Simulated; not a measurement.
# MgF2: the cell at several levels of theory, part 2 of 2

Plane waves. Earlier steps stand in the parts before.

**3. Relaxing with r2SCAN**

The cell of step 2 is the starting point.

input.yaml reads:

```yaml
crystal:
  lattice:
    - [4.6979798807, 0.0, 0.0]
    - [0.0, 4.6979798807, 0.0]
    - [0.0, 0.0, 3.0930495511]
  atoms:
    - { symbol: Mg, position: [0.0, 0.0, 0.0] }
    - { symbol: Mg, position: [0.5, 0.5, 0.5] }
    - { symbol: F, position: [0.3035705548, 0.3035705548, 0.0] }
    - { symbol: F, position: [0.1964294452, 0.8035705548, 0.5] }
    - { symbol: F, position: [0.8035705548, 0.1964294452, 0.5] }
    - { symbol: F, position: [0.6964294452, 0.6964294452, 0.0] }
kpoints:
  mp_grid: { grid: [6, 6, 8] }
hamiltonian:
  xc: r2scan
scf:
  occupations: { method: fermi_dirac, width: 0.02 }
relax:
  f_tol: 0.005
  cell: {}
```

On the command line:

```console
dft run input.yaml --threads 2 --pin off --max-ram 20275MiB --backend cpu --events-out ev --progress --plain --runs-dir out
```

The log of the run:

```text
Engine: dft, x86_64-unknown-linux-gnu
Pseudopotentials: kind: paw
Pseudopotential: Mg, paw, valence charge 10, recommended cutoff 500 eV (meta_gga), Mg.paw
Pseudopotential: F, paw, valence charge 7, recommended cutoff 500 eV (meta_gga), F.paw
Functional definition: r2SCAN
  parameter k0 = 0.174
  parameter k1 = 0.065
  parameter a1 = 4.9479
  exchange = r2scan_x(k0 = k0, k1 = k1, a1 = a1)
  correlation = r2scan_c
Crystal: 6 atoms, lattice volume = 68.267 Å³
Basis set: ecut = 500 eV, 1723 PW (Γ), exchange–correlation on 144×144×96 points (64 copies of the dense FFT grid, shifted against one another)
Bands: 30, of which v1, the nominal top of the filled ones, is band 24 counted from 1 (23 counted from 0)
Symmetry: 16 space group operations
Space group: P42/mnm (ITA 136), of the structure as read, at distance tolerance 4.1e-5 Å
k-points: 50 of 288
Non-local potential: Mg, projectors of the file, l = 0: 3, l = 1: 2, l = 2: 1
Non-local potential: F, projectors of the file, l = 0: 2, l = 1: 2, l = 2: 1
PAW form: soft (Blöchl's): semilocal exchange-correlation on the pseudo side does not see the compensation charge
PAW frozen core: Mg, regenerated for the run's functional (the file was generated under x = pbe(κ = 0.804, μ = 0.2195149727645171), c = pbe(β = 0.06672455060314922))
PAW frozen core: F, regenerated for the run's functional (the file was generated under x = pbe(κ = 0.804, μ = 0.2195149727645171), c = pbe(β = 0.06672455060314922))
PAW one-centre angular grid: Mg, 302 points (default); XC on 224 Gauss nodes
PAW one-centre angular grid: F, 302 points (default); XC on 160 Gauss nodes
Initial density: superposition of atomic densities (neutral atoms: chi_scale 0, normalization atom), corrected by the library's trained network
Initial wavefunctions: pseudopotential atomic-orbital guess
Functional: x = r2scan, c = r2scan; τ floored in thin density (d = 2e-4 eV/Å³)
SCF iter   1: F=—  HF=-7103.081847 eV  |F-HF|=—  |Δ(HF+E_count)|=         —  Δρ=8.89e-3  dr2=3.54e-2  dr2_τ=1.34e-1  ethr=1.77e-3  ⟨swp⟩=6.1  Hψ=7126  notcnv=0
preconditioner: auto → Resta (q_TF=auto, 2.573 Å⁻¹)  ε∞=2.5  [insulator: Δε(μ)=7.907 eV  Ē_g=20.846 eV  σ=0.020 eV  W_gap=1.00  n_scr=18 (ndim 8)  ℏωp=25.4 eV  f_vac=0.103  D(μ)=0.00/eV (n_scr^D=0)  ε∞_Penn≈2.5]
SCF iter   2: F=—  HF=-7103.199616 eV  |F-HF|=—  |Δ(HF+E_count)|=   1.18e-1  Δρ=4.04e-3  dr2=4.51e-3  dr2_τ=8.77e-4  ethr=7.38e-5  ⟨swp⟩=3.0  Hψ=3418  notcnv=0  defer=91
SCF iter   3: F=—  HF=-7103.199834 eV  |F-HF|=—  |Δ(HF+E_count)|=   2.18e-4  Δρ=1.21e-3  dr2=6.73e-4  dr2_τ=8.00e-5  ethr=9.39e-6  ⟨swp⟩=3.0  Hψ=2040  notcnv=0  defer=41
automatic band count: iteration 3 solves 29 bands in place of 30: the levels show a gap, and the empty bands left out lie too high to hold charge; the band table lists the bands solved (type scf.n_extra_bands for more)
SCF iter   4: F=—  HF=-7103.199757 eV  |F-HF|=—  |Δ(HF+E_count)|=   7.77e-5  Δρ=3.23e-4  dr2=2.58e-5  dr2_τ=5.43e-6  ethr=1.40e-6  ⟨swp⟩=2.6  Hψ=2239  notcnv=0  defer=41
SCF iter   5: F=—  HF=-7103.199758 eV  |F-HF|=—  |Δ(HF+E_count)|=   8.55e-7  Δρ=5.60e-5  dr2=9.61e-7  dr2_τ=3.53e-7  ethr=5.38e-8  ⟨swp⟩=2.1  Hψ=2104  notcnv=0  defer=41
SCF iter   6: F=-7103.199759 eV  HF=-7103.199759 eV  |F-HF|=1.42e-8  |Δ(HF+E_count)|=   1.04e-6  Δρ=8.06e-6  dr2=1.14e-8  dr2_τ=5.52e-9  ethr=2.08e-10  ⟨swp⟩=4.4  Hψ=5271  notcnv=0
SCF 1 converged in 6 iterations: F = -7103.199759 eV  dr2 = 1.14e-8
relax step   1: F+E_penalty+E_count = -7103.19975864 eV  Δ(F+E_penalty+E_count) = +0.000e0 eV  max|allowed force component| = 2.028e-2 eV/Å  Δτ_max = 0.0000 Å  P = -4.572 GPa  Ω = 68.267 Å³  (6 SCF iters, dr2 threshold 1.00e-7 eV, accepted)
Crystal: 6 atoms, lattice volume = 67.055 Å³
Basis set: ecut = 500 eV, 1683 PW (Γ), exchange–correlation on 144×144×96 points (64 copies of the dense FFT grid, shifted against one another)
Initial density: handed on by an earlier stage of this run
Initial wavefunctions: those handed on with the density
iter 1 solved again at ethr=3.36e-6 eV; its pass at ethr=3.10e-3 eV (dr2=1.61e-3 eV) is discarded
SCF iter   1: F=—  HF=-7103.223408 eV  |F-HF|=—  |Δ(HF+E_count)|=         —  Δρ=1.39e-3  dr2=1.62e-3  dr2_τ=8.73e-3  ethr=3.36e-6  ⟨swp⟩=1.7  Hψ=6897  notcnv=0
automatic band count: iteration 1 solves 28 bands in place of 30: the levels show a gap, and the empty bands left out lie too high to hold charge; the band table lists the bands solved (type scf.n_extra_bands for more)
preconditioner: auto → Resta (q_TF=auto, 2.580 Å⁻¹)  ε∞=2.7  [insulator: Δε(μ)=7.877 eV  Ē_g=19.747 eV  σ=0.020 eV  W_gap=1.00  n_scr=18 (ndim 8)  ℏωp=25.7 eV  f_vac=0.104  D(μ)=0.00/eV (n_scr^D=0)  ε∞_Penn≈2.7]
SCF iter   2: F=—  HF=-7103.229448 eV  |F-HF|=—  |Δ(HF+E_count)|=   6.04e-3  Δρ=7.70e-4  dr2=5.55e-4  dr2_τ=1.99e-5  ethr=3.36e-6  ⟨swp⟩=2.0  Hψ=2700  notcnv=0
SCF iter   3: F=—  HF=-7103.229351 eV  |F-HF|=—  |Δ(HF+E_count)|=   9.71e-5  Δρ=1.67e-4  dr2=3.24e-5  dr2_τ=7.74e-7  ethr=1.16e-6  ⟨swp⟩=2.0  Hψ=2628  notcnv=0
SCF iter   4: F=—  HF=-7103.229349 eV  |F-HF|=—  |Δ(HF+E_count)|=   1.87e-6  Δρ=4.80e-5  dr2=8.40e-7  dr2_τ=1.07e-7  ethr=6.74e-8  ⟨swp⟩=3.0  Hψ=2638  notcnv=0
SCF iter   5: F=-7103.229349 eV  HF=-7103.229349 eV  |F-HF|=2.36e-7  |Δ(HF+E_count)|=   5.18e-7  Δρ=3.12e-5  dr2=3.48e-7  dr2_τ=3.68e-8  ethr=1.25e-9  ⟨swp⟩=4.0  Hψ=4801  notcnv=0
SCF 2 converged in 5 iterations: F = -7103.229349 eV  dr2 = 3.48e-7
relax step   2: F+E_penalty+E_count = -7103.22934901 eV  Δ(F+E_penalty+E_count) = -2.959e-2 eV  max|allowed force component| = 3.221e-3 eV/Å  Δτ_max = 0.0003 Å  P = -2.985 GPa  Ω = 67.055 Å³  energy of the carried Pulay correction = +1.084e-3 eV  (5 SCF iters, dr2 threshold 6.00e-7 eV, accepted)
Crystal: 6 atoms, lattice volume = 64.866 Å³
Basis set: ecut = 500 eV, 1679 PW (Γ), exchange–correlation on 144×144×96 points (64 copies of the dense FFT grid, shifted against one another)
iter 1 solved again at ethr=1.16e-5 eV; its pass at ethr=3.10e-3 eV (dr2=5.56e-3 eV) is discarded
SCF iter   1: F=—  HF=-7103.236080 eV  |F-HF|=—  |Δ(HF+E_count)|=         —  Δρ=2.69e-3  dr2=5.50e-3  dr2_τ=3.36e-2  ethr=1.16e-5  ⟨swp⟩=1.9  Hψ=7281  notcnv=0
automatic band count: iteration 1 solves 28 bands in place of 30: the levels show a gap, and the empty bands left out lie too high to hold charge; the band table lists the bands solved (type scf.n_extra_bands for more)
preconditioner: auto → Resta (q_TF=auto, 2.595 Å⁻¹)  ε∞=2.7  [insulator: Δε(μ)=8.118 eV  Ē_g=20.117 eV  σ=0.020 eV  W_gap=1.00  n_scr=18 (ndim 8)  ℏωp=26.1 eV  f_vac=0.090  D(μ)=0.00/eV (n_scr^D=0)  ε∞_Penn≈2.7]
SCF iter   2: F=—  HF=-7103.250764 eV  |F-HF|=—  |Δ(HF+E_count)|=   1.47e-2  Δρ=1.44e-3  dr2=1.81e-3  dr2_τ=7.33e-5  ethr=1.14e-5  ⟨swp⟩=3.0  Hψ=2879  notcnv=0
SCF iter   3: F=—  HF=-7103.250495 eV  |F-HF|=—  |Δ(HF+E_count)|=   2.69e-4  Δρ=4.08e-4  dr2=1.39e-4  dr2_τ=5.11e-6  ethr=3.77e-6  ⟨swp⟩=2.0  Hψ=2601  notcnv=0
SCF iter   4: F=—  HF=-7103.250480 eV  |F-HF|=—  |Δ(HF+E_count)|=   1.45e-5  Δρ=2.01e-4  dr2=1.38e-5  dr2_τ=1.56e-6  ethr=2.89e-7  ⟨swp⟩=2.1  Hψ=2109  notcnv=0
SCF iter   5: F=—  HF=-7103.250478 eV  |F-HF|=—  |Δ(HF+E_count)|=   2.55e-6  Δρ=4.30e-5  dr2=6.33e-7  dr2_τ=1.38e-7  ethr=2.87e-8  ⟨swp⟩=2.0  Hψ=2194  notcnv=0
SCF iter   6: F=-7103.250479 eV  HF=-7103.250479 eV  |F-HF|=1.13e-8  |Δ(HF+E_count)|=   9.63e-7  Δρ=5.28e-6  dr2=1.50e-8  dr2_τ=1.26e-9  ethr=1.25e-9  ⟨swp⟩=4.0  Hψ=4646  notcnv=0
SCF 3 converged in 6 iterations: F = -7103.250479 eV  dr2 = 1.50e-8
relax step   3: F+E_penalty+E_count = -7103.25047881 eV  Δ(F+E_penalty+E_count) = -2.113e-2 eV  max|allowed force component| = 3.077e-3 eV/Å  Δτ_max = 0.0038 Å  P = +0.285 GPa  Ω = 64.866 Å³  energy of the carried Pulay correction = +3.125e-3 eV  (6 SCF iters, dr2 threshold 6.00e-7 eV, accepted)
Crystal: 6 atoms, lattice volume = 65.043 Å³
iter 1 solved again at ethr=9.22e-8 eV; its pass at ethr=3.10e-3 eV (dr2=4.43e-5 eV) is discarded
SCF iter   1: F=—  HF=-7103.250272 eV  |F-HF|=—  |Δ(HF+E_count)|=         —  Δρ=2.37e-4  dr2=3.99e-5  dr2_τ=2.54e-4  ethr=9.22e-8  ⟨swp⟩=2.0  Hψ=6700  notcnv=0
automatic band count: iteration 1 solves 28 bands in place of 30: the levels show a gap, and the empty bands left out lie too high to hold charge; the band table lists the bands solved (type scf.n_extra_bands for more)
preconditioner: auto → Resta (q_TF=auto, 2.594 Å⁻¹)  ε∞=2.7  [insulator: Δε(μ)=8.071 eV  Ē_g=20.027 eV  σ=0.020 eV  W_gap=1.00  n_scr=18 (ndim 8)  ℏωp=26.0 eV  f_vac=0.101  D(μ)=0.00/eV (n_scr^D=0)  ε∞_Penn≈2.7]
SCF iter   2: F=—  HF=-7103.250468 eV  |F-HF|=—  |Δ(HF+E_count)|=   1.96e-4  Δρ=1.31e-4  dr2=1.37e-5  dr2_τ=5.46e-7  ethr=8.31e-8  ⟨swp⟩=2.0  Hψ=2696  notcnv=0
SCF iter   3: F=—  HF=-7103.250466 eV  |F-HF|=—  |Δ(HF+E_count)|=   2.12e-6  Δρ=2.82e-5  dr2=7.83e-7  dr2_τ=2.99e-8  ethr=2.86e-8  ⟨swp⟩=2.9  Hψ=2752  notcnv=0
SCF iter   4: F=-7103.250466 eV  HF=-7103.250466 eV  |F-HF|=2.63e-8  |Δ(HF+E_count)|=   3.03e-9  Δρ=1.32e-5  dr2=6.14e-8  dr2_τ=8.40e-9  ethr=4.54e-10  ⟨swp⟩=4.1  Hψ=4803  notcnv=0
SCF 4 converged in 4 iterations: F = -7103.250466 eV  dr2 = 6.14e-8
relax step   4: F+E_penalty+E_count = -7103.25046608 eV  Δ(F+E_penalty+E_count) = +1.273e-5 eV  max|allowed force component| = 2.176e-3 eV/Å  Δτ_max = 0.0004 Å  P = -0.004 GPa  Ω = 65.043 Å³  energy of the carried Pulay correction = +2.956e-3 eV  (4 SCF iters, dr2 threshold 2.18e-7 eV, accepted)
Initial wavefunctions: pseudopotential atomic-orbital guess (no wavefunctions were taken with the density)
iter 1 solved again at ethr=4.81e-8 eV; its pass at ethr=3.10e-3 eV (dr2=2.31e-5 eV) is discarded
SCF iter   1: F=—  HF=-7103.246932 eV  |F-HF|=—  |Δ(HF+E_count)|=         —  Δρ=2.40e-4  dr2=3.66e-6  dr2_τ=1.44e-5  ethr=4.81e-8  ⟨swp⟩=3.6  Hψ=11109  notcnv=0
preconditioner: auto → Resta (q_TF=auto, 2.594 Å⁻¹)  ε∞=2.5  [insulator: Δε(μ)=8.074 eV  Ē_g=21.115 eV  σ=0.020 eV  W_gap=1.00  n_scr=18 (ndim 8)  ℏωp=26.0 eV  f_vac=0.099  D(μ)=0.00/eV (n_scr^D=0)  ε∞_Penn≈2.5]
SCF iter   2: F=—  HF=-7103.246938 eV  |F-HF|=—  |Δ(HF+E_count)|=   6.00e-6  Δρ=1.22e-4  dr2=1.09e-6  dr2_τ=1.93e-6  ethr=7.62e-9  ⟨swp⟩=2.3  Hψ=2306  notcnv=0
SCF iter   3: F=—  HF=-7103.246940 eV  |F-HF|=—  |Δ(HF+E_count)|=   2.19e-6  Δρ=2.54e-5  dr2=1.34e-7  dr2_τ=4.76e-8  ethr=2.27e-9  ⟨swp⟩=2.0  Hψ=2300  notcnv=0
SCF iter   4: F=—  HF=-7103.246940 eV  |F-HF|=—  |Δ(HF+E_count)|=   5.23e-9  Δρ=2.36e-6  dr2=2.11e-9  dr2_τ=3.34e-10  ethr=2.80e-10  ⟨swp⟩=2.1  Hψ=2258  notcnv=0
SCF iter   5: F=—  HF=-7103.246940 eV  |F-HF|=—  |Δ(HF+E_count)|=   1.48e-9  Δρ=5.08e-7  dr2=1.00e-10  dr2_τ=2.09e-11  ethr=4.39e-12  ⟨swp⟩=2.0  Hψ=2259  notcnv=0
SCF iter   6: F=-7103.246940 eV  HF=-7103.246940 eV  |F-HF|=1.09e-11  |Δ(HF+E_count)|=  3.27e-11  Δρ=2.65e-7  dr2=2.77e-11  dr2_τ=1.90e-12  ethr=1.00e-12  ⟨swp⟩=4.2  Hψ=4826  notcnv=0
SCF 5 converged in 6 iterations: F = -7103.246940 eV  dr2 = 2.77e-11
relax step   5: F+E_penalty+E_count = -7103.24693993 eV  Δ(F+E_penalty+E_count) = +3.526e-3 eV  max|allowed force component| = 2.178e-3 eV/Å  Δτ_max = 0.0000 Å  P = +0.048 GPa  Ω = 65.043 Å³  stress off target by 6.76e-2 GPa  SCF on the basis re-selected at this cell (its energy is not comparable with the rows above)  (6 SCF iters)
basis re-selected at this cell: Δ(F+E_penalty+E_count) = +3.526e-3 eV, ΔP = +0.052 GPa vs the last step (what re-selecting the basis moved, of the pressure what is left beyond the Pulay correction that the steps carried, after the strain that the cell walked since its last selection, with what the two solves' SCF thresholds leave and, on support functions, any second-order correction that the steps lacked; it is no measure of the basis error at this ecutwfc). This SCF's stress stands 6.76e-2 GPa from its target on what of the cell is left free (relax.cell.stress_tol is 5.00e-2 GPa) and its largest allowed force component is 2.18e-3 eV/Å (relax.f_tol is 5.00e-3 eV/Å): not within both, so this SCF does not close the relaxation
Crystal: 6 atoms, lattice volume = 65.074 Å³
iter 1 solved again at ethr=3.03e-9 eV; its pass at ethr=3.10e-3 eV (dr2=1.45e-6 eV) is discarded
SCF iter   1: F=—  HF=-7103.246907 eV  |F-HF|=—  |Δ(HF+E_count)|=         —  Δρ=6.01e-5  dr2=1.30e-6  dr2_τ=3.78e-5  ethr=3.03e-9  ⟨swp⟩=2.1  Hψ=6697  notcnv=0
automatic band count: iteration 1 solves 28 bands in place of 30: the levels show a gap, and the empty bands left out lie too high to hold charge; the band table lists the bands solved (type scf.n_extra_bands for more)
preconditioner: auto → Resta (q_TF=auto, 2.593 Å⁻¹)  ε∞=2.7  [insulator: Δε(μ)=8.070 eV  Ē_g=20.026 eV  σ=0.020 eV  W_gap=1.00  n_scr=18 (ndim 8)  ℏωp=26.0 eV  f_vac=0.099  D(μ)=0.00/eV (n_scr^D=0)  ε∞_Penn≈2.7]
SCF iter   2: F=—  HF=-7103.246917 eV  |F-HF|=—  |Δ(HF+E_count)|=   9.86e-6  Δρ=3.11e-5  dr2=4.11e-7  dr2_τ=5.16e-8  ethr=2.70e-9  ⟨swp⟩=2.0  Hψ=2500  notcnv=0
SCF iter   3: F=—  HF=-7103.246917 eV  |F-HF|=—  |Δ(HF+E_count)|=   1.42e-8  Δρ=7.37e-6  dr2=3.26e-8  dr2_τ=4.07e-9  ethr=8.57e-10  ⟨swp⟩=3.0  Hψ=2715  notcnv=0
SCF iter   4: F=-7103.246917 eV  HF=-7103.246917 eV  |F-HF|=3.73e-10  |Δ(HF+E_count)|=   1.03e-8  Δρ=2.47e-6  dr2=1.97e-9  dr2_τ=2.50e-10  ethr=2.38e-11  ⟨swp⟩=4.0  Hψ=4799  notcnv=0
SCF 6 converged in 4 iterations: F = -7103.246917 eV  dr2 = 1.97e-9
relax step   6: F+E_penalty+E_count = -7103.24691681 eV  Δ(F+E_penalty+E_count) = +2.312e-5 eV  max|allowed force component| = 4.827e-5 eV/Å  Δτ_max = 0.0004 Å  P = +0.001 GPa  Ω = 65.074 Å³  energy of the carried Pulay correction = -3.099e-5 eV  (4 SCF iters, dr2 threshold 1.14e-8 eV, accepted)
iter 1 solved again at ethr=2.84e-8 eV; its pass at ethr=3.10e-3 eV (dr2=1.36e-5 eV) is discarded
SCF iter   1: F=—  HF=-7103.246954 eV  |F-HF|=—  |Δ(HF+E_count)|=         —  Δρ=3.95e-6  dr2=2.70e-9  dr2_τ=1.84e-9  ethr=2.84e-8  ⟨swp⟩=3.7  Hψ=11192  notcnv=0
preconditioner: auto → Resta (q_TF=auto, 2.593 Å⁻¹)  ε∞=2.5  [insulator: Δε(μ)=8.071 eV  Ē_g=21.110 eV  σ=0.020 eV  W_gap=1.00  n_scr=18 (ndim 8)  ℏωp=26.0 eV  f_vac=0.099  D(μ)=0.00/eV (n_scr^D=0)  ε∞_Penn≈2.5]
SCF iter   2: F=—  HF=-7103.246953 eV  |F-HF|=—  |Δ(HF+E_count)|=   6.46e-7  Δρ=1.91e-6  dr2=6.95e-10  dr2_τ=2.52e-10  ethr=5.63e-12  ⟨swp⟩=2.9  Hψ=3077  notcnv=0
SCF iter   3: F=—  HF=-7103.246953 eV  |F-HF|=—  |Δ(HF+E_count)|=  4.29e-10  Δρ=4.33e-7  dr2=7.84e-11  dr2_τ=1.57e-11  ethr=1.45e-12  ⟨swp⟩=2.8  Hψ=2356  notcnv=0
SCF iter   4: F=-7103.246953 eV  HF=-7103.246953 eV  |F-HF|=0.00e0  |Δ(HF+E_count)|=  2.46e-11  Δρ=1.07e-7  dr2=5.38e-12  dr2_τ=5.12e-13  ethr=1.00e-12  ⟨swp⟩=4.0  Hψ=4614  notcnv=0
SCF 7 converged in 4 iterations: F = -7103.246953 eV  dr2 = 5.38e-12
relax step   7: F+E_penalty+E_count = -7103.24695297 eV  Δ(F+E_penalty+E_count) = -3.616e-5 eV  max|allowed force component| = 5.084e-5 eV/Å  Δτ_max = 0.0000 Å  P = -0.000 GPa  Ω = 65.074 Å³  stress off target by 7.96e-4 GPa  SCF on the basis re-selected at this cell (its energy is not comparable with the rows above)  (4 SCF iters)
basis re-selected at this cell: Δ(F+E_penalty+E_count) = -3.616e-5 eV, ΔP = -0.001 GPa vs the last step (what re-selecting the basis moved, of the pressure what is left beyond the Pulay correction that the steps carried, after the strain that the cell walked since its last selection, with what the two solves' SCF thresholds leave and, on support functions, any second-order correction that the steps lacked; it is no measure of the basis error at this ecutwfc). This SCF's stress stands 7.96e-4 GPa from its target on what of the cell is left free (relax.cell.stress_tol is 5.00e-2 GPa) and its largest allowed force component is 5.08e-5 eV/Å (relax.f_tol is 5.00e-3 eV/Å): within both
SCF converged after 4 iterations
Free energy (F): -7103.246953 eV
Harris-Foulkes:  -7103.246953 eV  (|F-HF|=0.00e0)
Internal energy: -7103.246953 eV  (E = F + TS)
E sigma→0 (E₀):  -7103.246953 eV
Fermi energy:    5.843761 eV
--- Per-component energies (eV) ---
  E_band       = -875.864966
  E_kinetic    = 992.777446
  E_local      = -5312.176279  (includes V_loc(G=0)·N_el)
  E_nonlocal   = 482.006187
  E_hartree    = 1918.297197
  E_xc         = -375.346224
  E_vxc        = -549.860462  (∫ρ·V_xc dr)
  E_paw        = -1405.697775  (= ΣΔE_a)
  E_vpaw       = -365.238161  (= ΣTr[D̂ρ^β])
  E_aug_tail   = 0.004272  (compensation charges beyond the density's cutoff)
  E_vtau       = 40.027573  (kinetic-family band-sum trace: ∫τ·v_τ [+ j·A + Jᵃ·Aᵃ] dr)
  E_ewald      = -3402.933793
  E_core_change = -0.177982  (= ΣΔE_core)
  E_smearing   = -0.000000  (= −TS)
  E_closure    = -0.000000  (closes the sum)
  Σ components = -7103.246953   (vs F -7103.246953, Δ=0.00e0)
--- Forces (eV/Å), atoms counted from 1 ---
  atom   1  Mg    -0.00000000     0.00000000    -0.00000000
  atom   2  Mg    -0.00000000     0.00000000    -0.00000000
  atom   3  F      0.00005084     0.00005084     0.00000000
  atom   4  F     -0.00005084     0.00005084     0.00000000
  atom   5  F      0.00005084    -0.00005084     0.00000000
  atom   6  F     -0.00005084    -0.00005084    -0.00000000
  max |Σ_I F_I| component: 9.49e-20 eV/Å
--- Stress (GPa, compression-positive) ---
       -0.000542       0.000000       0.000000
        0.000000      -0.000542       0.000000
        0.000000       0.000000       0.000796
  P = ⅓ Tr σ = -0.0001 GPa (-0.001 kbar)
--- Relaxed structure (5 steps of the walk, 5 accepted, 2 SCFs on fresh bases) ---
  F+E_penalty+E_count = -7103.24695297 eV   max|allowed force component| = 5.084e-5 eV/Å   (the final SCF, on the basis selected at the relaxed cell)
  cell:  # Å, volume = 65.0742 Å³
    - [4.622015994589863, 3.459143695608226e-36, 0.0]
    - [3.459143695608226e-36, 4.622015994589863, 0.0]
    - [0.0, 0.0, 3.0461117595445457]
  atoms:
    - { symbol: Mg, position: [2.8847563208486675e-21, -9.615854402828563e-21, 0.0] }
    - { symbol: Mg, position: [0.5, 0.5, 0.5000000000000001] }
    - { symbol: F, position: [0.30295057505115514, 0.30295057505115514, 0.0] }
    - { symbol: F, position: [0.19704942494884492, 0.802950575051155, 0.5000000000000001] }
    - { symbol: F, position: [0.802950575051155, 0.19704942494884492, 0.5000000000000001] }
    - { symbol: F, position: [0.6970494249488451, 0.6970494249488451, 0.0] }
```

It took 21 s on 2 threads of AMD EPYC 7R13 (Zen 3), shared host; peak memory 0.75 GiB.

Step by step:

| step | energy change (meV/atom) | largest force (eV/Å) | pressure (GPa) | volume (Å³/atom) |
| --- | --- | --- | --- | --- |
| 1 | 0.0 | 0.0203 | -4.57 | 11.378 |
| 2 | -4.9 | 0.0032 | -2.98 | 11.176 |
| 3 | -8.5 | 0.0031 | 0.28 | 10.811 |
| 4 | -8.5 | 0.0022 | 0.00 | 10.840 |
| 5 | -7.9 | 0.0022 | 0.05 | 10.840 |
| 6 | -7.9 | 0.0000 | 0.00 | 10.846 |
| 7 | -7.9 | 0.0001 | 0.00 | 10.846 |

Step 5 solves the same cell on a plane-wave basis chosen anew, so the energy can jump there without a move.

The table lists every geometry solved, with passes on a fresh basis, whose energies don't compare exactly with the rows above.

```
                         before     after   change
                a (Å)     4.698     4.622  -1.62 %
                c (Å)     3.093     3.046  -1.52 %
     volume (Å³/atom)    11.378    10.846  -4.68 %
shortest distance (Å)     2.017     1.980  -1.82 %
          space group  P4_2/mnm  P4_2/mnm     same
```

**4. All levels compared**

The summary covers parts 1 to 2.

```
 level  a (Å)  c (Å)  volume (Å³/atom)  space group  SCF geometries
   PBE  4.698  3.093            11.378     P4_2/mnm              13
r2SCAN  4.622  3.046            10.846     P4_2/mnm               7
```

The first relaxation changed the volume by +26.8 % from the start. The volume runs from r2SCAN (least) to PBE (most), a spread of 4.9 %, or 1.6 % in length if all axes shared it alike.
